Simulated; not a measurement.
**MgH2Se2O6: ²⁵Mg NMR of the central transition**

Cell: a diffraction structure from the COD, its atoms then relaxed with PBE in this cell.

Space group P2_1/c (No. 14); a = 5.5700, b = 5.2310, c = 10.5835 Å, β = 120.81°.

| site | Wyckoff | site symmetry | x | y | z |
| --- | --- | --- | --- | --- | --- |
| Mg | 2a | -1 | 0.0000 | 0.0000 | 0.0000 |
| H | 4e | 1 | 0.6975 | 0.4675 | 0.9660 |
| Se | 4e | 1 | 0.3190 | 0.1769 | 0.8338 |
| O11 | 4e | 1 | 0.1511 | 0.4191 | 0.7177 |
| O15 | 4e | 1 | 0.2708 | 0.2427 | 0.9780 |
| O19 | 4e | 1 | 0.6829 | 0.2918 | 0.9211 |

One atom of each set is listed.

The numbers come from a DFT calculation (r2SCAN, plane waves and PAW, scalar-relativistic, 500 eV cutoff, Γ-centred 4×4×3 k-points, Fermi–Dirac smearing 0.02 eV).

²⁵Mg has I = 5/2 and Q = 199.4 mb (Pyykkö 2018); at 11.7 T its Larmor frequency is ν₀ = 30.5 MHz. Only the quadrupole interaction is simulated: positions count from each site's isotropic chemical shift, and J coupling is left out, as are shift anisotropy and dipolar coupling, which fast spinning averages.

Task: Simulate the second-order pattern (fast magic-angle spinning, Gaussian broadening 0.4 kHz) of site Mg (6 O at 2.05–2.15 Å).

Result: The calculation gives C_Q = 5.05 MHz and η = 0.65, so ν_Q = 0.758 MHz and the centre of gravity lies at -187 ppm (-5.72 kHz).

```json
{"offset (kHz)": "-14.12", "height": "0"}
{"offset (kHz)": "-13.65", "height": "1"}
{"offset (kHz)": "-13.17", "height": "7"}
{"offset (kHz)": "-12.70", "height": "8"}
{"offset (kHz)": "-12.23", "height": "8"}
{"offset (kHz)": "-11.75", "height": "9"}
{"offset (kHz)": "-11.28", "height": "19"}
{"offset (kHz)": "-10.80", "height": "23"}
{"offset (kHz)": "-10.33", "height": "24"}
{"offset (kHz)": "-9.85", "height": "26"}
{"offset (kHz)": "-9.38", "height": "28"}
{"offset (kHz)": "-8.90", "height": "30"}
{"offset (kHz)": "-8.43", "height": "33"}
{"offset (kHz)": "-7.95", "height": "38"}
{"offset (kHz)": "-7.48", "height": "65"}
{"offset (kHz)": "-7.01", "height": "100"}
{"offset (kHz)": "-6.53", "height": "76"}
{"offset (kHz)": "-6.06", "height": "70"}
{"offset (kHz)": "-5.58", "height": "72"}
{"offset (kHz)": "-5.11", "height": "85"}
{"offset (kHz)": "-4.63", "height": "82"}
{"offset (kHz)": "-4.16", "height": "63"}
{"offset (kHz)": "-3.68", "height": "54"}
{"offset (kHz)": "-3.21", "height": "48"}
{"offset (kHz)": "-2.73", "height": "44"}
{"offset (kHz)": "-2.26", "height": "41"}
{"offset (kHz)": "-1.79", "height": "38"}
{"offset (kHz)": "-1.31", "height": "36"}
{"offset (kHz)": "-0.84", "height": "34"}
{"offset (kHz)": "-0.36", "height": "24"}
{"offset (kHz)": "0.11", "height": "2"}
{"offset (kHz)": "0.59", "height": "0"}
```

The largest force is 0.8 eV/Å, so the atoms aren't at the calculated equilibrium and relaxing them would move these values. The entry's hydrogen positions were far off; the other atoms hardly move on relaxation.

Run time: the run behind this (22 atoms in its input) needed 2.2 min on one thread of Arm Neoverse V1. The command was `dft run input.yaml --threads 1 --pin off --max-ram 3072MiB --backend cpu --events-out ev --progress --plain --runs-dir out`. The host was shared with other jobs. The program was a development build.
